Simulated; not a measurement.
The calculation used an electronic-structure code, DFT PBE, scalar-relativistic, plane waves, PAW. All cells share a 420 eV cutoff and Γ-centred k meshes spaced about 0.3 Å⁻¹ or finer (0.25 for metals, 2π included). No spin polarisation.

Temperature and zero-point effects are left out.

Two relaxed structures of In2SiS:

A. Space group P3m1 (No. 156), trigonal, a = 4.363 Å, c = 6.895 Å. In on its first site has 3 Si at 2.57 Å and 1 S at 2.73 Å; In on its second site has 1 Si at 2.60 Å and 3 S at 2.73 Å; around Si lie 4 In at 2.57–2.60 Å; S is surrounded by 4 In at 2.73 Å.

B. Space group Pmc2_1 (No. 26), orthorhombic, a = 4.433 Å, b = 7.239 Å, c = 6.991 Å. In on its first site is surrounded by 2 Si at 2.60–2.61 Å and 2 S at 2.72 Å; around In on its second site lie 2 Si at 2.58 Å and 2 S at 2.64–2.66 Å; around Si lie 4 In at 2.58–2.61 Å; S is surrounded by 4 In at 2.64–2.72 Å.

Question: Which form is favoured at zero pressure, and by what margin per atom?

Answer: B is lower, by 56 meV/atom. A has space group P3m1 (No. 156), 28.4 Å³/atom and no gap on its mesh; B has space group Pmc2_1 (No. 26), 28.0 Å³/atom and a gap of 0.27 eV. Both come from trial cells of a structure search, whose lowest cell (I-42d, 28.0 Å³/atom) lies 11 meV/atom below the lower of the two.

Kohn–Sham gaps at this level usually fall short of measured ones. The zero gap of P3m1 may come from the functional, which often closes small gaps. Small gaps are read on the mesh alone, and bands can cross between its points. With atoms moved at random, B came back. A had no clear such test and can be a saddle point. Some types were kept out of the candidates beforehand, so the set may lack a known form.

Timing: 3 of the runs behind this (PBE cell relaxation; inputs of 4 to 8 atoms) took 1.8 to 2.8 min of wall time each, on one thread of Intel Xeon Platinum 8488C (Sapphire Rapids). Launch command: `dft run input.yaml --threads 1 --pin off --max-ram 2560MiB --backend cpu --events-out ev --progress --plain --runs-dir out`. The hosts were shared, so the times are rough. The program was a development build.
